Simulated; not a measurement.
Level of theory: DFT PBE, scalar-relativistic, plane waves, PAW. All cells share a 420 eV cutoff and Γ-centred k meshes spaced at most about 0.3 Å⁻¹ (about 0.25 or finer for metals, 2π included). Spin is collinear in cells that carry moments; the others ran without spin or lost their moments.

Temperature and zero-point effects are left out.

Question: Order these relaxed structures of YAlC₄N₄ by energy, lowest first, with the energy over the lowest of them.
1.
(parallel moments up to 0.3 μB)
```cif
data_structure
_symmetry_space_group_name_H-M 'P-43m'
_symmetry_Int_Tables_number 215
_cell_length_a 6.2658
_cell_length_b 6.2658
_cell_length_c 6.2658
_cell_angle_alpha 90.000
_cell_angle_beta 90.000
_cell_angle_gamma 90.000
_cell_volume 246.00
loop_
_atom_site_label
_atom_site_type_symbol
_atom_site_symmetry_multiplicity
_atom_site_Wyckoff_symbol
_atom_site_fract_x
_atom_site_fract_y
_atom_site_fract_z
_atom_site_occupancy
Y1 Y 1 a 0.00000 0.00000 0.00000 1
Al1 Al 1 b 0.50000 0.50000 0.50000 1
C1 C 4 e 0.22131 0.22131 0.22131 1
N1 N 4 e 0.33053 0.33053 0.33053 1
```

2.
(no moments)
```cif
data_structure
_symmetry_space_group_name_H-M 'P4/mmm'
_symmetry_Int_Tables_number 123
_cell_length_a 7.8163
_cell_length_b 7.8163
_cell_length_c 3.5892
_cell_angle_alpha 90.000
_cell_angle_beta 90.000
_cell_angle_gamma 90.000
_cell_volume 219.28
loop_
_atom_site_label
_atom_site_type_symbol
_atom_site_symmetry_multiplicity
_atom_site_Wyckoff_symbol
_atom_site_fract_x
_atom_site_fract_y
_atom_site_fract_z
_atom_site_occupancy
Y1 Y 1 c 0.50000 0.50000 0.00000 1
Al1 Al 1 a 0.00000 0.00000 0.00000 1
C1 C 4 j 0.18167 0.81833 0.00000 1
N1 N 4 j 0.28765 0.71235 0.00000 1
```

Answer: 2 (0 meV/atom), 1 (42 meV/atom). Forms: cell 2 P4/mmm; cell 1 P-43m. Both come from invented guesses. The lowest form computed isn't among them: it has space group Cm (No. 8), 17.6 Å³/atom and lies 50 meV/atom below the best shown. Even the lowest of the cells shown lies +0.06 eV/atom against the elements.

The magnetic state reached may not be the lowest. Cells relaxed within their symmetry can be saddle points. Some types were kept out of the candidates beforehand, so the set may lack a known form.
